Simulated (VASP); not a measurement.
Write the native input for VASP 6.6.1 that does the following.

- Task: single point
- Functional: PBE
- Potentials or basis: VASP PAW PBE potentials, release 64 (Zr_sv, H)
- Cutoff: 520 eV
- k mesh: 9 × 9 × 9
- Occupations: fermi-dirac, width 0.05 eV
- Spin: no spin polarisation
- Further INCAR settings: ALGO = Normal; EDIFF = 1e-07; NBANDS = 14

The structure of ZrH lies in POSCAR:

```
ZrH
1.0
    2.9194600000      0.0000000000      0.0000000000
    0.0000000000      2.9194600000      0.0000000000
    0.0000000000      0.0000000000      2.9194600000
Zr H
1 1
Direct
    0.0000000000      0.0000000000      0.0000000000
    0.5000000000      0.5000000000      0.5000000000
```

The cell was built by a generator and needn't be a form met in nature.

The input as run:

INCAR

```
  PREC = Accurate
  ENCUT = 520
  EDIFF = 1E-7
  ISMEAR = -1
  SIGMA = 0.05
  LREAL = False
  LASPH = True
  NELM = 80
  ALGO = Normal
  ISIF = 2
  LWAVE = False
  LCHARG = False
  GGA = PE
  NBANDS = 14
```

KPOINTS

```
Automatic mesh
0
Gamma
  9 9 9
```

Potentials or basis: VASP PAW PBE potentials, release 64 (Zr_sv, H).

Launch:

```console
$ cat potpaw_PBE.64/Zr_sv/POTCAR potpaw_PBE.64/H/POTCAR > POTCAR
$ mpirun -np 1 vasp_std > vasp.out
```

It gave:

```yaml
Pressure: -0.6 GPa
Band_gap_on_the_k_mesh: none (metal or under the smearing width)
```

Wall time 25 s on 1 thread of AMD EPYC 7571, on a shared host, peak memory 0.11 GiB.
